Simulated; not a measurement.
# A sheet of Ta2NF2 under strain

A free-standing layer, 5 atoms in a cell of 2.938 × 2.938 Å at 120° (terminated MXene, hcp type), 5.72 Å between its outer nuclei, built from a prototype, its stability not tested in these runs. The program: PBE+D3(BJ), PAW, 420 eV, 15×15×1 mesh. It is strained by x per cent equally along both axes, atoms relaxed; y is the tensile stress along x per length. The small cell can't ripple, as a free sheet would under compression.

```
x (%) y (N/m) vacuum level over E_F (eV)
 -4.0   -15.89                        4.05
 -2.0    -6.97                        4.02
  0.0    -0.02                        4.04
  2.0     6.01                        4.08
  4.0    10.53                        4.17
  7.0        ?                           ?
```

**Question.** Fit y = c1 x + c2 x² to the other rows, give the stiffness, and predict the missing row.

**Answer.** Least squares on the rows shown. y = 3.2910 x − 0.16471 x². The stiffness C11 + C12 is 100 c1 = 329 N/m. At x = 7.0 the fit asked for gives 14.97 N/m. The run gave 16.43 N/m, so the fit is 1.46 N/m too low, 4.5 % of the span of the series, against an rms of 0.13 N/m on the fitted rows. The row lies outside the fitted range. With a term in x³ added, a fit to the same known rows predicts 16.15 N/m, so most of the miss is curvature that the known rows already hold.

In the withheld run the vacuum level lies 4.32 eV over E_F. Spin polarisation was left out, and a magnetic state may lie lower. Spin–orbit coupling is left out, which can shift energies with elements as heavy as these.

Wall times with 5 atoms in the input, where recorded: PBE+D3(BJ) relaxation (5 runs), 17 to 27 s each; PBE+D3(BJ) cell relaxation, 49 s. They ran on one thread (processor not recorded). Each time covers all that its run computed. The program was a development build.
